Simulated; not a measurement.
Method: DFT PBE, scalar-relativistic, plane waves, PAW, and for the lanthanide a 4f-in-core norm-conserving potential. All cells share a 690 eV cutoff and Γ-centred k meshes spaced at most about 0.3 Å⁻¹ (about 0.25 or finer for metals, 2π included). No spin polarisation in the final relaxations.

These are static total energies at zero pressure. All come from trial cells, and lower structures may exist.

**Question.** Order these relaxed structures of Tb₂N by energy, lowest first, with the energy over the lowest of them.
A.

```cif
data_structure
_symmetry_space_group_name_H-M 'P-3m1'
_symmetry_Int_Tables_number 164
_cell_length_a 3.5043
_cell_length_b 3.5043
_cell_length_c 6.0499
_cell_angle_alpha 90.000
_cell_angle_beta 90.000
_cell_angle_gamma 120.000
_cell_volume 64.34
loop_
_atom_site_label
_atom_site_type_symbol
_atom_site_symmetry_multiplicity
_atom_site_Wyckoff_symbol
_atom_site_fract_x
_atom_site_fract_y
_atom_site_fract_z
_atom_site_occupancy
Tb1 Tb 2 d 0.66667 0.33333 0.77939 1
N1 N 1 a 0.00000 0.00000 0.00000 1
```

B.

```cif
data_structure
_symmetry_space_group_name_H-M 'P4/mmm'
_symmetry_Int_Tables_number 123
_cell_length_a 3.5383
_cell_length_b 3.5383
_cell_length_c 4.8297
_cell_angle_alpha 90.000
_cell_angle_beta 90.000
_cell_angle_gamma 90.000
_cell_volume 60.47
loop_
_atom_site_label
_atom_site_type_symbol
_atom_site_symmetry_multiplicity
_atom_site_Wyckoff_symbol
_atom_site_fract_x
_atom_site_fract_y
_atom_site_fract_z
_atom_site_occupancy
Tb1 Tb 1 b 0.00000 0.00000 0.50000 1
Tb2 Tb 1 c 0.50000 0.50000 0.00000 1
N1 N 1 d 0.50000 0.50000 0.50000 1
```

C.

```cif
data_structure
_symmetry_space_group_name_H-M 'I4/mmm'
_symmetry_Int_Tables_number 139
_cell_length_a 3.1210
_cell_length_b 3.1210
_cell_length_c 11.8657
_cell_angle_alpha 90.000
_cell_angle_beta 90.000
_cell_angle_gamma 90.000
_cell_volume 115.58
loop_
_atom_site_label
_atom_site_type_symbol
_atom_site_symmetry_multiplicity
_atom_site_Wyckoff_symbol
_atom_site_fract_x
_atom_site_fract_y
_atom_site_fract_z
_atom_site_occupancy
Tb1 Tb 4 e 0.50000 0.50000 0.11873 1
N1 N 2 a 0.00000 0.00000 0.00000 1
```

D.

```cif
data_structure
_symmetry_space_group_name_H-M 'P4_2/nmc:1'
_symmetry_Int_Tables_number 137
_cell_length_a 3.6706
_cell_length_b 3.6706
_cell_length_c 11.4184
_cell_angle_alpha 90.000
_cell_angle_beta 90.000
_cell_angle_gamma 90.000
_cell_volume 153.84
loop_
_atom_site_label
_atom_site_type_symbol
_atom_site_symmetry_multiplicity
_atom_site_Wyckoff_symbol
_atom_site_fract_x
_atom_site_fract_y
_atom_site_fract_z
_atom_site_occupancy
Tb1 Tb 4 d 0.00000 0.50000 0.11210 1
N1 N 2 a 0.00000 0.00000 0.00000 1
```

**Answer.** A (0 meV/atom), B (41 meV/atom), D (124 meV/atom), C (625 meV/atom). Forms: A anti-cadmium iodide type, P-3m1; B P4/mmm; D P4_2/nmc; C I4/mmm. Counting N atoms around Tb (those within 1.25 times the shortest such distance or 1.15 times the sum of covalent radii, 1.27 where that leaves under three; a slash parts the counts of unlike sites): A has Tb 3; B has Tb 2/4; D has Tb 2; C has Tb 4.

In P-3m1, P4/mmm, I4/mmm an odd number of valence electrons (the lanthanide is held trivalent, its 4f shell in the core) allows no gap without spin; another valence of the lanthanide, a larger cell or a magnetic state could open one. A magnetic state wasn't ruled out in cells without spin, among them P-3m1, P4/mmm, I4/mmm. With atoms moved at random, P4/mmm came back. Other cells relaxed within their symmetry can be saddle points. Some types were kept out of the candidates beforehand, so the set may lack a known form.

The lanthanide is trivalent by construction, without f bands, f moments or other valences.

Time and hardware: 4 of the runs behind this (PBE cell relaxation; inputs of 3 to 6 atoms) needed 2.4 to 13 min of wall time each, on one thread of Intel Xeon at 2.5 GHz (Skylake/Cascade Lake). Launch command: `dft run input.yaml --threads 1 --pin off --max-ram 2560MiB --backend cpu --events-out ev --progress --plain --runs-dir out`. The hosts were shared, so the times are rough. The program was a development build.
